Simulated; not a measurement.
SnS:

```
CELL_PARAMETERS angstrom
3.66318 0.00000 0.00000
0.00000 3.66318 0.00000
0.00000 0.00000 3.66318
ATOMIC_POSITIONS crystal
Sn 0.00000 0.00000 0.00000
S 0.50000 0.50000 0.50000
```

The cell was built by a generator and needn't be a form met in nature.

| Quantity | Value |
| --- | --- |
| Program | unnamed code |
| Task | relaxation of cell and atoms |
| Functional | HSE06 |
| Potentials or basis | built-in PAW |
| Cutoff | 420 eV (not typed: the program's choice for these potentials) |
| k mesh | 4 × 4 × 4 |
| Occupations | fermi-dirac, width 0.05 eV |
| Spin | no spin polarisation |

At the start: volume 24.58 Å³/atom.

Question: How do energy, volume and symmetry change on relaxing?

Answer: It ends after 5 steps and the volume is 21.96 Å³/atom (-10.7 %); space group Pm-3m (No. 221, to 0.05 Å).

Step by step:
| step | energy change (eV) | largest force (eV/Å) | volume (Å³) |
| --- | --- | --- | --- |
| 1 | 0.0000 | 0.0000 | 49.16 |
| 2 | -0.1039 | 0.0000 | 42.59 |
| 3 | -0.1122 | 0.0000 | 44.17 |
| 4 | -0.1127 | 0.0000 | 43.91 |
| 5 | -0.1116 | 0.0000 | 43.91 |

Final structure:
```
CELL_PARAMETERS angstrom
3.52799 0.00000 0.00000
0.00000 3.52799 0.00000
0.00000 0.00000 3.52799
ATOMIC_POSITIONS crystal
Sn 0.00000 0.00000 0.00000
S 0.50000 0.50000 0.50000
```

Caveat: the k mesh is coarse (spacing up to 0.43 Å⁻¹), so the values aren't converged, least of all with exact exchange; the plane-wave basis is chosen anew once the cell has moved, so the energies of steps on either side of that aren't comparable; the PAW data sets come from PBE, with cores solved anew for the run's functional, which leaves a small shift of forces and pressure.

A run of the HSE06 cell relaxation behind this (2 atoms in its input) took 26 s of wall time on 2 threads of AMD EPYC 9R45 (Zen 5), with a peak memory of 0.8 GiB. The command was `dft run input.yaml --threads 2 --pin off --max-ram 5632MiB --backend cpu --events-out ev --progress --plain --runs-dir out`. The host was shared with other jobs. The program was a development build.
